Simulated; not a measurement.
Method: PBE, no spin polarisation; PAW, plane waves to 420 eV, 7×7×7 Γ-centred mesh, fermi-dirac occupations (width 0.1 eV), atoms fixed.

Computed maps in the lattice plane spanned by b (left to right, 5.66 Å, 17 points from zero) and c (bottom to top, 5.26 Å, 16 points from zero), 90° apart, at height 0.000 along a. The fields are smooth PAW ones with compensation charges, not the true ones near nuclei.

Valence density. Digits on a logarithmic scale: 0 up to 0.03 e/Å³, each further digit a factor of 1.6, 9 from 1.3 e/Å³ up:
```
99975310000135799
99864210000124689
88653210000123568
88653100110013568
99753100110013579
99753100000013579
99753100000013579
99753100000013579
99753100000013579
99753100000013579
99753100110013579
88653100110013568
88653210000123568
99864210000124689
99975310000135799
99985310000135899
```

ELF. Ten even steps from '0' (0.00) to '9' (0.89):
```
87644310000134467
55433200000023345
23332100000012333
99752000000002579
78873000000003788
03774100000014773
57874100000014787
99974100000014799
57874100000014787
03774100000014773
78873000000003788
99752000000002579
23332100000012333
55433200000023345
87644310000134467
77644420000244467
```

**Question.** The cell is Rb₂PtC₂. Which atoms lie within 0.2 Å of this plane, and where (fractions of b and c)?

**Answer.** C at (0.00, 0.38), C at (0.00, 0.62), Pt at (0.00, 0.00). The whole cell:
```
CELL_PARAMETERS angstrom
5.66148 0.00000 0.00000
-2.83074 4.90298 0.00000
0.00000 0.00000 5.25855
ATOMIC_POSITIONS crystal
C 0.00000 0.00000 0.37950
C 0.00000 0.00000 0.62050
Rb 0.33330 0.66670 0.26830
Rb 0.66670 0.33330 0.73170
Pt 0.00000 0.00000 0.00000
```

Origin: a known structure type with other elements, at an estimated volume, so it need not be a known compound.

The run behind this (5 atoms in its input) took 54 s on one thread (processor not recorded). The program was a development build.
